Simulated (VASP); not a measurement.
# CdSe: G0W0 on PBE, by tags set and frequency points

CdSe, F-43m (no. 216), 2 atoms in the cell. PBE, GW; PAW potentials Cd_GW, Se_GW (PBE set).

| Tags set | Frequency points | Quasiparticle gap on the mesh (eV) | Gap of the starting point on the mesh (eV) | Quasiparticle gap at the zone centre (eV) | Starting gap at the zone centre (eV) | Correction of the gap between the band edges on the mesh (eV) | Time (s) |
|---|---|---|---|---|---|---|---|
| NOMEGA = 48, OMEGAMAX left out | 48 | 1.17 | 0.52 | 1.17 | 0.52 | 0.65 | 56 |
| NOMEGA = 48, OMEGAMAX = 30 | 48 | 1.33 | 0.52 | 1.33 | 0.52 | 0.81 | 42 |
| NOMEGA = 96, OMEGAMAX left out | 96 | 1.14 | 0.52 | 1.14 | 0.52 | 0.62 | 73 |
| NOMEGA = 96, OMEGAMAX = 30 | 96 | 1.20 | 0.52 | 1.20 | 0.52 | 0.68 | 43 |
| NOMEGA = 96, OMEGAMAX = 20 | 96 | 1.16 | 0.52 | 1.16 | 0.52 | 0.64 | 44 |
| NOMEGA = 96, OMEGAMAX = 60 | 96 | 1.34 | 0.52 | 1.34 | 0.52 | 0.82 | 45 |
| NOMEGA = 200, OMEGAMAX left out | 200 | 1.11 | 0.52 | 1.11 | 0.52 | 0.59 | 64 |
| NOMEGA = 200, OMEGAMAX = 30 | 200 | 1.14 | 0.52 | 1.14 | 0.52 | 0.62 | 48 |

Limits: the gaps are those between levels on the mesh, so a band edge that lies off it isn't seen.

## Input of the first row

INCAR.step1:
```
PREC = Accurate ; ENCUT = 300
ISMEAR = 0 ; SIGMA = 0.05
LASPH = T ; LREAL = F
GGA = PE ; ALGO = Normal
EDIFF = 1E-8 ; NELM = 150
LWAVE = T ; LCHARG = F
KPAR = 4
```

INCAR.step2, as INCAR.step1 but for:
```
- ALGO = Normal
- NELM = 150
+ ALGO = Exact
+ NELM = 1
+ ISTART = 1
+ NBANDS = 200
+ LOPTICS = T
```

INCAR.step3:
```
PREC = Accurate ; ENCUT = 300
ISMEAR = 0 ; SIGMA = 0.05
LASPH = T ; LREAL = F
GGA = PE ; ALGO = EVGW0
NBANDS = 200 ; NBANDSGW = 13
ENCUTGW = 130 ; NOMEGA = 48
PRECFOCK = Fast ; ISTART = 1
LWAVE = F ; LCHARG = F
NELMGW = 1 ; KPAR = 4
```

KPOINTS:
```
k-points
0
Gamma
  4 4 4
```

POSCAR:
```
CdSe
1.0
    0.0000000000      3.0702711986      3.0702711986
    3.0702711986      0.0000000000      3.0702711986
    3.0702711986      3.0702711986      0.0000000000
Cd Se
1 1
Direct
    0.0000000000      0.0000000000      0.0000000000
    0.2500000000      0.2500000000      0.2500000000
```

Commands (each step's output is kept before the next begins):
```
cat potpaw_PBE.64/Cd_GW/POTCAR potpaw_PBE.64/Se_GW/POTCAR > POTCAR
cp INCAR.step1 INCAR
mpirun -np 4 vasp_std > vasp.out
cp INCAR.step2 INCAR
mpirun -np 4 vasp_std > vasp.out
cp INCAR.step3 INCAR
mpirun -np 4 vasp_std > vasp.out
```

Changes of the last row against the first:
```
(step 3)
- NOMEGA = 48
+ NOMEGA = 200
+ OMEGAMAX = 30
```

VASP 6.6.1 took 56 s on 4 cores (Intel Xeon Platinum 8559C (Emerald Rapids)), a shared host.
